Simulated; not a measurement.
# Kick test of a cell of CaZrN

The structure comes from a generated guess, relaxed at this level; another structure or a mixture of phases may lie lower.

Theory: DFT PBE, scalar-relativistic, plane waves, PAW. Plane waves to 420 eV, a k mesh through Γ of 12×12×4 on the computed 6-atom cell and Gaussian smearing (0.10 eV); no spin polarisation.

The cell below (6 atoms, space group P6_3/mmc (No. 194)) is relaxed within its symmetry.

```xyz
6
Lattice="3.6718 0.0000 0.0000 -1.8359 3.1799 0.0000 0.0000 0.0000 11.0599" Properties=species:S:1:pos:R:3 pbc="T T T"
Ca    0.0000    0.0000    0.0000
Ca    0.0000    0.0000    5.5300
Zr    1.8359    1.0600    2.7650
Zr    0.0000    2.1199    8.2949
N     0.0000    0.0000    2.7650
N     0.0000    0.0000    8.2949
```

For the test a repeat of it with 12 atoms (edges 3.67, 3.67, 22.12 Å) was strained at random (σ = 1.5 % a component), the atoms were moved at random (σ = 0.05 Å), and all was relaxed again on a coarse 6×6×1 mesh (in the run’s order of axes) with 0.20 eV smearing, with no symmetry imposed.

Question: Does it come back?

Answer: It returns, within 1 meV/atom of the unmoved cell on that mesh and with the same symmetry when read at 0.1 Å (Cm at 0.01 Å, so small strains and shifts remain). No instability shows in this cell; modes of other wave vectors, which need another repeat, aren't tested. Another cell of CaZrN relaxed alike, in P6_3mc, lies 32 meV/atom lower, so this cell isn't the stable form at this level.

Wall times, where recorded: PBE single point (12 atoms), 4.2 s; PBE cell relaxation (3 runs, 6 to 12 atoms), 37 to 97 s each. They ran on one thread of Intel Xeon 6975P-C (Granite Rapids). Launch command: `dft run input.yaml --threads 1 --pin off --max-ram 2560MiB --backend cpu --events-out ev --progress --plain --runs-dir out`. This isn't a like-for-like benchmark. The hosts were shared with other jobs. The program was a development build.
